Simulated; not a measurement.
## Calculated ⁸⁷Rb NMR of the central transition for Rb4CdBr6

Cell: a COD entry, its atoms then relaxed with PBE in this cell.

Space group R-3c:H (No. 167); a = 13.0330, c = 16.2680 Å, γ = 120.00°.

| site | Wyckoff | site symmetry | x | y | z |
| --- | --- | --- | --- | --- | --- |
| Rb1 | 6a | 32 | 0.0000 | 0.0000 | 0.2500 |
| Rb3 | 18e | .2 | 0.0439 | 0.3333 | 0.5833 |
| Cd | 6b | -3. | 0.0000 | 0.0000 | 0.0000 |
| Br | 36f | 1 | 0.8575 | 0.3644 | 0.4335 |

One atom of each set is listed; the run and its k-mesh use a cell of 22 atoms with edges of 9.27, 9.27, 9.27 Å.

Computed with an electronic-structure code: DFT, r2SCAN, plane waves and PAW, scalar-relativistic, 500 eV cutoff, Γ-centred 3×3×3 k-points, Fermi–Dirac smearing 0.02 eV.

⁸⁷Rb has I = 3/2 and Q = 133.5 mb (Pyykkö 2018); at 11.7 T its Larmor frequency is ν₀ = 163.6 MHz. Only the quadrupole interaction is simulated: positions count from each site's isotropic chemical shift, and shift anisotropy, dipolar and J coupling are left out.

**Question.** Give C_Q, η, the quadrupolar product P_Q = |C_Q|(1 + η²/3)^½, the second-order isotropic shift and the breadth of the pattern (static powder) for each Rb site.

**Answer.** 

| site | first shell | C_Q (MHz) | η | P_Q (MHz) | δ_QIS (ppm) | breadth (kHz) |
| --- | --- | --- | --- | --- | --- | --- |
| Rb1 | 6 Br at 3.36 Å | -14.7 | 0.00 | 14.7 | -202 | 172 |
| Rb3 | 8 Br at 3.48–3.63 Å | -7.82 | 0.06 | 7.82 | -57.2 | 51.2 |

δ_QIS = −(ν_Q²/30ν₀²)[I(I+1) − 3/4](1 + η²/3) × 10⁶ ppm with ν_Q = 3|C_Q|/[2I(2I−1)]; it falls as 1/B₀² in ppm, and the breadth as 1/B₀ in kHz.

An axis of threefold or higher order runs through Rb1, so V_zz lies along it and η is zero.

Without spin–orbit coupling (the program notes it for Rb) the gradients can shift by some per cent, and by up to a factor of two, as the program warns.

Cost: the run behind this (22 atoms in its input) took 2.4 min of wall time on one thread of Arm Neoverse V1. Launch command: `dft run input.yaml --threads 1 --pin off --max-ram 3072MiB --backend cpu --events-out ev --progress --plain --runs-dir out`. The host was shared, so the time is rough. The program was a development build.
